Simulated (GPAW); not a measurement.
# AlRu (P4/mmm) in GPAW: further runs

One crystal, AlRu, is run at these levels: LDA, PBE, AM05, PBEsol, RPBE; tasks: optical spectrum.

All numbers are computed with GPAW 26.7.0; they aren't measurements. Logs are shortened: lines on timing, memory, paths and dates and some standing lists are left out, and cuts for length are marked. The log counts tension as positive stress, the text compression.

## (1) Starting point

The structure is tetragonal, space group P4/mmm (No. 123). Conventional cell: a = 2.851 Å, b = 2.851 Å, c = 3.866 Å, α = 90.00°, β = 90.00°, γ = 90.00°. Around Al (site symmetry 4/mmm) lie 8 Ru at 2.79 Å and 4 Al at 2.85 Å. Around Ru (site symmetry 4/mmm) lie 8 Al at 2.79 Å and 4 Ru at 2.85 Å.

The cell was built by a generator and needn't be a form met in nature.

## (2) Optical spectrum, LDA

File run.py:

```python
from ase import Atoms
from ase.dft.bandgap import bandgap
from ase.io import write
from gpaw import GPAW, PW
from gpaw.response.df import DielectricFunction

atoms = Atoms(['Al', 'Ru'],
              cell=[[2.85071093, 0.0, 0.0],
                    [0.0, 2.85071093, 0.0],
                    [0.0, 0.0, 3.86602858]],
              scaled_positions=[[0.5, 0.5, 0.5],
                                [0.0, 0.0, 0.0]],
              pbc=True)

calc = GPAW(mode=PW(450),
            xc='LDA',
            kpts={'size': (8, 8, 6), 'gamma': True},
            occupations={'name': 'fermi-dirac', 'width': 0.05},
            nbands=20,
            convergence={'density': 1e-06},
            maxiter=150,
            txt='gpaw.txt')
atoms.calc = calc
energy = atoms.get_potential_energy()
calc.write('gs.gpw')
write('result.traj', atoms)
print(f'Energy: {energy:.6f} eV')
print('Fermi level:', round(calc.get_fermi_level(), 4), 'eV')
print(f'Gap: {bandgap(calc)[0]:.4f} eV, direct: {bandgap(calc, direct=True)[0]:.4f} eV')

dense = calc.fixed_density(kpts={'size': (18, 18, 14), 'gamma': True},
                           nbands=36, convergence={'bands': 30, 'eigenstates': 1e-7},
                           update_fermi_level=True, txt='dense.txt')
dense.write('dense.gpw', mode='all')

df = DielectricFunction('dense.gpw', frequencies={'type': 'nonlinear', 'domega0': 0.05, 'omega2': 10},
                        eta=0.1, ecut=50, nbands=30, rate='eta', txt='df.txt')
for direction in ['x', 'z']:
    df.get_dielectric_function(xc='RPA', direction=direction, filename=f'df_{direction}.csv')
```

Potentials or basis: the program's PAW data sets (release 1.2.1) made for this functional, pw.

Command:

```bash
OMP_NUM_THREADS=1 python run.py
```

gpaw.txt:

```text
__  _  _
 | _ |_)|_||  |
 |__||  | ||/\| - 26.7.0

Input parameters:
  mode=PW(ecut=450.00000000000006),
  convergence={'density': 1e-06},
  kpts=MonkhorstPack(size=(8, 8, 6), gamma=True),
  maxiter=150,
  nbands=20,
  occupations=Occupations(name='fermi-dirac', width=0.05),
  xc=XC(name='LDA')

Diagonalizing LCAO Hamiltonian
Converting LCAO to pw mode
   .------.
  /|      |
 * |      |
 | | Al   |
 | |      |
 | .------.
 |/      /
 Ru-----*

Atoms  # Å, Bohr magnetons
|   | symbol |        x |        y |        z |    initial magnetic moments |
|---|--------|----------|----------|----------|-----------------------------|
| 0 |     Al | 1.425355 | 1.425355 | 1.933014 | ( 0.0000,  0.0000,  0.0000) |
| 1 |     Ru | 0.000000 | 0.000000 | 0.000000 | ( 0.0000,  0.0000,  0.0000) |

Unit cell  # Å
| periodic |        x |        y |        z |  lengths |    angles |
|----------|----------|----------|----------|----------|-----------|
|      yes | 2.850711 | 0.000000 | 0.000000 | 2.850711 | 90.000000 |
|      yes | 0.000000 | 2.850711 | 0.000000 | 2.850711 | 90.000000 |
|      yes | 0.000000 | 0.000000 | 3.866029 | 3.866029 | 90.000000 |

Number of symmetries: 16
Symmetry operations  # r_c * U_cc + t_c -> r_c
|    | kind |            matrix            |
|----|------|------------------------------|
|  0 |  E   |  1, 0, 0,  0, 1, 0,  0, 0, 1 |
|  1 |  σ   |  1, 0, 0,  0, 1, 0,  0, 0,-1 |
|  2 |  σ   |  1, 0, 0,  0,-1, 0,  0, 0, 1 |
|  3 |  C2  |  1, 0, 0,  0,-1, 0,  0, 0,-1 |
|  4 |  σ   |  0, 1, 0,  1, 0, 0,  0, 0, 1 |
|  5 |  C2  |  0, 1, 0,  1, 0, 0,  0, 0,-1 |
|  6 |  C4  |  0, 1, 0, -1, 0, 0,  0, 0, 1 |
|  7 |  S4  |  0, 1, 0, -1, 0, 0,  0, 0,-1 |
|  8 |  C4  |  0,-1, 0,  1, 0, 0,  0, 0, 1 |
|  9 |  S4  |  0,-1, 0,  1, 0, 0,  0, 0,-1 |
| 10 |  σ   |  0,-1, 0, -1, 0, 0,  0, 0, 1 |
| 11 |  C2  |  0,-1, 0, -1, 0, 0,  0, 0,-1 |
| 12 |  σ   | -1, 0, 0,  0, 1, 0,  0, 0, 1 |
| 13 |  C2  | -1, 0, 0,  0, 1, 0,  0, 0,-1 |
| 14 |  C2  | -1, 0, 0,  0,-1, 0,  0, 0, 1 |
| 15 |  i   | -1, 0, 0,  0,-1, 0,  0, 0,-1 |

BZ-sampling:
  Number of BZ points: 384
  Number of IBZ points: 60

  Monkhorst-Pack size: [8, 8, 6]
  Monkhorst-Pack shift: [0.0625, 0.0625, 0.08333333333333333]

K-points  # in reciprocal-cell coordinates
|     |                                coordinates |     weight |
|-----|--------------------------------------------|------------|
|   0 | (  0.00000000,   0.00000000,   0.00000000) | 0.00260417 |
|   1 | (  0.00000000,   0.00000000,   0.16666667) | 0.00520833 |
|   2 | (  0.00000000,   0.00000000,   0.33333333) | 0.00520833 |
|   3 | (  0.00000000,   0.00000000,   0.50000000) | 0.00260417 |
|   4 | (  0.12500000,   0.00000000,   0.00000000) | 0.01041667 |
|   5 | (  0.12500000,   0.00000000,   0.16666667) | 0.02083333 |
|   6 | (  0.12500000,   0.00000000,   0.33333333) | 0.02083333 |
|   7 | (  0.12500000,   0.00000000,   0.50000000) | 0.01041667 |
|   8 | (  0.12500000,   0.12500000,   0.00000000) | 0.01041667 |
|   9 | (  0.12500000,   0.12500000,   0.16666667) | 0.02083333 |
| ... |                                            |            |
|  59 | (  0.50000000,   0.50000000,   0.50000000) | 0.00260417 |

Plane wave coefficients: 696
Cutoff: 450.00000000000006 eV

Spin-components: 1 (collinear spins)
Bands:           20
Projectors:      11
Spin-degeneracy: 2
Datatype:        complex128

Parallelization:
  kpt:    1
  domain: 1
  band:   1

Density:
  Valence electrons: 19.0
  Components: 1
  Grid points: [14 14 20]
  Charge: 0.0  # |e|

Potential:
  Grid points: [14 14 20]

species:
  Al:
    name:    Aluminium
    Z:       13.0
    valence: 3
    core:    10
    charge:  0.0  # [|e|]
    compensation charges:
      type: gauss
      rc: 0.34  # [Å]
      lmax: 2
    cutoffs:
      filter: 1.91  # [Å]
      core: 2.36  # [Å]
    projectors
    | kind |    occ | energy [eV] | rcut [Å] |
    |------|--------|-------------|----------|
    |   3s |  2.000 |      -7.830 |    1.085 |
    |   3p |  1.000 |      -2.783 |    1.085 |
    |    s |        |      19.382 |    1.085 |
    |    p |        |      24.428 |    1.085 |
    |    d |        |       0.000 |    1.085 |

    Using partial waves for Al as LCAO basis

  Ru:
    name:    Ruthenium
    Z:       44.0
    valence: 16
    core:    28
    charge:  0.0  # [|e|]
    compensation charges:
      type: gauss
      rc: 0.39  # [Å]
      lmax: 2
    cutoffs:
      filter: 2.16  # [Å]
      core: 1.30  # [Å]
    projectors
    | kind |    occ | energy [eV] | rcut [Å] |
    |------|--------|-------------|----------|
    |   4s |  2.000 |     -76.385 |    1.281 |
    |   5s |  1.000 |      -4.507 |    1.281 |
    |   4p |  6.000 |     -46.536 |    1.286 |
    |   5p |  0.000 |      -1.033 |    1.286 |
    |   4d |  7.000 |      -5.402 |    1.254 |
    |    d |        |      21.810 |    1.254 |

    Using partial waves for Ru as LCAO basis

Reference energy: -129701.836263  # eV

eigensolver:
  PPCG
  Converge bands: occupied
  niter=2

density mixing:
  MSR1-Mixer
  Pratt-step length: 0.05
  Maximum mixing coefficient: 0.75
  Old densities: 10
  SVD Regularization: 0.005
  Good broyden scale: 1.0
  Trust region scale: 1.0
  Backstep threshold: 4.0
  History deletion threshold: 6.0
  Fourier metric: weight=20.0, sigma=0.015

occupation numbers:
  Fermi-Dirac:
    width: 0.0500  # eV

poisson solver:
  ecut: 3600.0000000000005  # eV

xc functional:
  name: None

convergence criteria:
- Maximum integral of absolute [dens]ity change: 1e-06 electrons / valence electron
- Maximum [total energy] change in last 3 cyles: 0.0005 eV / valence electron
- Maximum integral of absolute [eigenst]ate change: 4e-08 eV^2 / valence electron
maximum number of iterations: 150

SCF iterations
|iter     | |      energy | eigst |  dens |
|---------|-|-------------|-------|-------|
|iter:   1| |  -16.176768 | +0.20 |       |
|iter:   2| |  -15.887739 | -2.56 | -1.01 |
|iter:   3| |  -15.390013 | -1.83 | -1.09 |
|iter:   4| |  -15.361997 | -3.37 | -1.63 |
|iter:   5| |  -15.353022 | -3.41 | -1.82 |
|iter:   6| |  -15.352883c| -4.71 | -2.48 |
|iter:   7| |  -15.352909c| -5.65 | -3.07 |
|iter:   8| |  -15.352908c| -7.35 | -3.87 |
|iter:   9| |  -15.352908c| -7.67c| -4.50 |
|iter:  10| |  -15.352908c| -8.50c| -5.20 |
|iter:  11| |  -15.352908c| -9.21c| -5.92 |
|iter:  12| |  -15.352908c| -9.94c| -6.72c|

Converged in 12 steps
Energy contributions relative to reference atoms: (reference = -129701.836263)

Energy contributions:
  Kinetic:         -11.433509
  Coulomb:           8.251881
  Zero:             -0.252032
  External:          0.000000
  Xc:              -11.907893
  Entropy:          -0.022710
  Spinorbit:         0.000000
  ----------------------------
  Free energy:     -15.364263
  Extrapolated:    -15.352908

dipole moment: (-9.936011, -9.936011, -13.474850)  # |e|*Ang

Fermi level: 8.488
Eigenvalues  # (at kpt = [0.000, 0.000, 0.000])
| band index |      eig [eV] | occ [0-2] |
|------------|---------------|-----------|
|          0 |       -63.348 |     2.000 |
|          1 |       -33.398 |     2.000 |
|          2 |       -33.300 |     2.000 |
|          3 |       -33.300 |     2.000 |
|          4 |        -0.686 |     2.000 |
|          5 |         5.087 |     2.000 |
[... 9 lines left out ...]
|         15 |        22.589 |     0.000 |
|         16 |        25.132 |     0.000 |
|        ... |               |           |
|         19 |        28.294 |     0.000 |

No gap
No difference between direct/indirect transitions
# Writing to gs.gpw (mode='')
```

stdout:

```text
Energy: -15.352908 eV
Fermi level: 8.4878 eV
Gap: 0.0000 eV, direct: 0.0000 eV
```

df.txt:

```text
NonLinearFrequencyDescriptor(from 0.000 to 110.087 eV, 397 points)
NonLinearFrequencyDescriptor(from 0.000 to 110.087 eV, 397 points)

Calculating chi0 body with:
    Ground state adapter containing:
    Number of spins: 1
    Number of kpoints: 4536
    Number of irreducible kpoints: 440
    Number of completely occupied states: 7
    Number of partially occupied states: 11

    Linear response parametrization:
    q_c: [0.0, 0.0, 0.0]
    Number of frequency points: 397
[... 43 lines left out ...]
    Number of kpoints: 4536
    Number of irreducible kpoints: 440
    Number of completely occupied states: 7
    Number of partially occupied states: 11

Symmetries of q_c:
    Direct symmetries (Uq -> q): 16
    Indirect symmetries (TUq -> q): 0
In total 16 allowed symmetries.

Integral kind: intraband
Plasma frequency:
[[6.99+0.j 0.  +0.j 0.  +0.j]
 [0.  +0.j 6.99+0.j 0.  +0.j]
 [0.  +0.j 0.  +0.j 6.25-0.j]]

Finished calculating chi0
```

It took 2.6 min on 1 thread of Arm Neoverse V2, shared host; peak memory 0.55 GiB.

What came out:

```
Free energy            : -15.3643 eV
Band gap on the k mesh : none (metal or under the smearing width)
```

Dielectric function (mean over the directions given):
```
energy (eV)  real part  imaginary part
       0.67    -102.98           74.12
       1.26     -29.17           17.20
       1.89      -8.04           11.26
       2.54      -2.00           10.54
       3.17      -2.19            9.71
       3.76      -0.83            6.71
       4.44       1.24            6.05
       5.01       2.80            7.14
       5.68       0.87            9.66
       6.31      -1.53            8.90
       6.87      -2.84            7.56
       7.55      -3.26            5.97
       8.16      -3.19            4.68
       8.80      -2.95            3.57
       9.47      -2.64            2.80
      10.16      -2.39            2.29
      10.78      -2.13            1.76
      11.41      -1.82            1.37
      12.08      -1.48            1.02
      12.65      -1.26            0.84
      13.36      -0.91            0.72
      13.97      -0.77            0.56
      14.61      -0.50            0.53
      15.26      -0.30            0.56
      15.94      -0.24            0.54
      16.64      -0.22            0.54
      17.36      -0.13            0.44
      18.12      -0.01            0.40
      18.90       0.04            0.35
      19.87       0.11            0.31
```

Caveat: the intraband term hangs on this k mesh; the long-wavelength limit can be off by several per cent where d states take part; independent-particle spectra lack excitons.

## (3) Optical spectrum, PBE

run.py, as its differences from that of step 2:

```diff
@@ -15,3 +15,3 @@
 calc = GPAW(mode=PW(450),
-            xc='LDA',
+            xc='PBE',
             kpts={'size': (8, 8, 6), 'gamma': True},
```

Potentials or basis: GPAW PAW data sets (gpaw-data 1.2.1), pw.

Command:

```bash
OMP_NUM_THREADS=1 python run.py
```

gpaw.txt:

```text
__  _  _
 | _ |_)|_||  |
 |__||  | ||/\| - 26.7.0

Input parameters:
  mode=PW(ecut=450.00000000000006),
  convergence={'density': 1e-06},
  kpts=MonkhorstPack(size=(8, 8, 6), gamma=True),
  maxiter=150,
  nbands=20,
  occupations=Occupations(name='fermi-dirac', width=0.05),
  xc=XC(name='PBE')

Diagonalizing LCAO Hamiltonian
Converting LCAO to pw mode
   .------.
  /|      |
 * |      |
 | | Al   |
 | |      |
 | .------.
 |/      /
 Ru-----*

Atoms  # Å, Bohr magnetons
|   | symbol |        x |        y |        z |    initial magnetic moments |
|---|--------|----------|----------|----------|-----------------------------|
| 0 |     Al | 1.425355 | 1.425355 | 1.933014 | ( 0.0000,  0.0000,  0.0000) |
| 1 |     Ru | 0.000000 | 0.000000 | 0.000000 | ( 0.0000,  0.0000,  0.0000) |

Unit cell  # Å
| periodic |        x |        y |        z |  lengths |    angles |
|----------|----------|----------|----------|----------|-----------|
|      yes | 2.850711 | 0.000000 | 0.000000 | 2.850711 | 90.000000 |
|      yes | 0.000000 | 2.850711 | 0.000000 | 2.850711 | 90.000000 |
|      yes | 0.000000 | 0.000000 | 3.866029 | 3.866029 | 90.000000 |

Number of symmetries: 16
Symmetry operations  # r_c * U_cc + t_c -> r_c
|    | kind |            matrix            |
|----|------|------------------------------|
|  0 |  E   |  1, 0, 0,  0, 1, 0,  0, 0, 1 |
|  1 |  σ   |  1, 0, 0,  0, 1, 0,  0, 0,-1 |
|  2 |  σ   |  1, 0, 0,  0,-1, 0,  0, 0, 1 |
|  3 |  C2  |  1, 0, 0,  0,-1, 0,  0, 0,-1 |
|  4 |  σ   |  0, 1, 0,  1, 0, 0,  0, 0, 1 |
|  5 |  C2  |  0, 1, 0,  1, 0, 0,  0, 0,-1 |
|  6 |  C4  |  0, 1, 0, -1, 0, 0,  0, 0, 1 |
[... 121 lines left out ...]
  Backstep threshold: 4.0
  History deletion threshold: 6.0
  Fourier metric: weight=20.0, sigma=0.015

occupation numbers:
  Fermi-Dirac:
    width: 0.0500  # eV

poisson solver:
  ecut: 3600.0000000000005  # eV

xc functional:
  name: PBE with 2 nearest neighbor stencil

convergence criteria:
- Maximum integral of absolute [dens]ity change: 1e-06 electrons / valence electron
- Maximum [total energy] change in last 3 cyles: 0.0005 eV / valence electron
- Maximum integral of absolute [eigenst]ate change: 4e-08 eV^2 / valence electron
maximum number of iterations: 150

SCF iterations
|iter     | |      energy | eigst |  dens |
|---------|-|-------------|-------|-------|
|iter:   1| |  -14.443960 | +0.20 |       |
|iter:   2| |  -14.155486 | -2.60 | -1.01 |
|iter:   3| |  -13.681686 | -1.86 | -1.09 |
|iter:   4| |  -13.661681 | -3.40 | -1.63 |
|iter:   5| |  -13.655953 | -3.40 | -1.80 |
|iter:   6| |  -13.656052c| -4.54 | -2.48 |
|iter:   7| |  -13.656105c| -5.46 | -3.06 |
|iter:   8| |  -13.656104c| -7.16 | -3.87 |
|iter:   9| |  -13.656104c| -7.59c| -4.50 |
|iter:  10| |  -13.656104c| -8.38c| -5.25 |
|iter:  11| |  -13.656104c| -8.98c| -5.76 |
|iter:  12| |  -13.656104c| -9.69c| -6.67c|

Converged in 12 steps
Energy contributions relative to reference atoms: (reference = -129848.548248)

Energy contributions:
  Kinetic:          -9.146763
  Coulomb:           6.083337
  Zero:             -0.226196
  External:          0.000000
  Xc:              -10.354971
  Entropy:          -0.023023
  Spinorbit:         0.000000
  ----------------------------
  Free energy:     -13.667615
  Extrapolated:    -13.656104

dipole moment: (-9.889081, -9.889081, -13.411205)  # |e|*Ang

Fermi level: 8.750
Eigenvalues  # (at kpt = [0.000, 0.000, 0.000])
| band index |      eig [eV] | occ [0-2] |
|------------|---------------|-----------|
|          0 |       -63.248 |     2.000 |
|          1 |       -33.246 |     2.000 |
|          2 |       -33.149 |     2.000 |
|          3 |       -33.149 |     2.000 |
|          4 |        -0.432 |     2.000 |
|          5 |         5.361 |     2.000 |
[... 9 lines left out ...]
|         15 |        22.969 |     0.000 |
|         16 |        25.311 |     0.000 |
|        ... |               |           |
|         19 |        28.624 |     0.000 |

No gap
No difference between direct/indirect transitions
# Writing to gs.gpw (mode='')
```

stdout:

```text
Energy: -13.656104 eV
Fermi level: 8.7504 eV
Gap: 0.0000 eV, direct: 0.0000 eV
```

It took 2.6 min on 1 thread of Arm Neoverse V2, shared host; peak memory 0.55 GiB.

What came out:

```
Free energy            : -13.6676 eV
Band gap on the k mesh : none (metal or under the smearing width)
```

Dielectric function (mean over the directions given):
| energy (eV) | real part | imaginary part |
| --- | --- | --- |
| 0.67 | -102.15 | 73.08 |
| 1.26 | -28.60 | 17.01 |
| 1.89 | -7.87 | 11.20 |
| 2.54 | -1.98 | 10.61 |
| 3.17 | -2.24 | 9.54 |
| 3.76 | -0.79 | 6.69 |
| 4.44 | 1.10 | 5.93 |
| 5.01 | 2.78 | 6.91 |
| 5.68 | 1.15 | 9.55 |
| 6.31 | -1.13 | 8.87 |
| 6.87 | -2.67 | 7.59 |
| 7.55 | -3.15 | 6.03 |
| 8.16 | -3.20 | 4.76 |
| 8.80 | -2.94 | 3.61 |
| 9.47 | -2.68 | 2.85 |
| 10.16 | -2.44 | 2.32 |
| 10.78 | -2.15 | 1.76 |
| 11.41 | -1.82 | 1.35 |
| 12.08 | -1.49 | 1.03 |
| 12.65 | -1.27 | 0.86 |
| 13.36 | -0.91 | 0.72 |
| 13.97 | -0.78 | 0.59 |
| 14.61 | -0.51 | 0.54 |
| 15.26 | -0.30 | 0.55 |
| 15.94 | -0.26 | 0.55 |
| 16.64 | -0.23 | 0.54 |
| 17.36 | -0.14 | 0.44 |
| 18.12 | -0.02 | 0.40 |
| 18.90 | 0.04 | 0.34 |
| 19.87 | 0.11 | 0.31 |

Caveat: the intraband term hangs on this k mesh; the long-wavelength limit can be off by several per cent where d states take part; independent-particle spectra lack excitons.

[end of part 1 of 3]
